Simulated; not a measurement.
The calculation used DFT PBE, scalar-relativistic, plane waves, PAW. Several structures of TlPtN from a search were relaxed, and the powder pattern of one of them was computed from 10° to 70° in 2θ (λ = 1.5406 Å).

Cu Kα1 powder pattern (kinematic, no thermal factors).
2θ (°) (relative intensity): 11.45 (54), 23.02 (39), 24.31 (1), 30.40 (100), 31.61 (7), 32.58 (20), 34.83 (26), 38.47 (43), 43.53 (38), 45.16 (8), 46.89 (45), 49.80 (21), 52.21 (9), 54.78 (3), 56.91 (26), 59.85 (4), 63.25 (13), 64.31 (1), 64.52 (3), 68.25 (8), 68.60 (11)

Question: Which structure gives it?
A.

```
Tl Pt N
1.0
    -1.83621    3.04678    3.14065
     1.83621   -3.04678    3.14065
     1.83621    3.04678   -3.14065
Tl Pt N
1 1 1
Direct
  0.00000 0.50000 0.50000
  0.50000 0.00000 0.50000
  0.50000 0.50000 0.00000
```

B.

```
Tl Pt N
1.0
     1.83670   -4.43519    0.00000
     1.83670    4.43519    0.00000
     0.00000    0.00000    8.68821
Tl Pt N
2 2 2
Direct
  0.23906 0.76094 0.25000
  0.76094 0.23906 0.75000
  0.50000 0.50000 0.00000
  0.50000 0.50000 0.50000
  0.00000 0.00000 0.00000
  0.00000 0.00000 0.50000
```

C.

```
Tl Pt N
1.0
     4.15504    0.00000    0.00000
     0.00000    4.15504    0.00000
     0.00000    0.00000    7.72085
Tl Pt N
2 2 2
Direct
  0.00000 0.00000 0.79615
  0.00000 0.00000 0.20385
  0.50000 0.50000 0.16701
  0.50000 0.50000 0.83299
  0.50000 0.50000 0.42620
  0.50000 0.50000 0.57380
```

Answer: C. Its strongest line, at 2θ = 30.40°, has d = λ/(2 sin θ) = 2.938 Å and is the (1 1 0) reflection of the conventional P4/mmm cell with a = 4.155 Å, c = 7.721 Å. The others have their strongest lines at 28.4° (Immm); 28.7° (Cmcm). In energy it is the lowest of those shown.

These are computed cells and needn't be stable.

Cost: 3 of the runs behind this (PBE cell relaxation; inputs of 3 to 6 atoms) needed 2.2 to 4 min of wall time each, on one thread of Arm Neoverse V1. Launch command: `dft run input.yaml --threads 1 --pin off --max-ram 2560MiB --backend cpu --events-out ev --progress --plain --runs-dir out`. The hosts were shared, so the times are rough. The program was a development build.
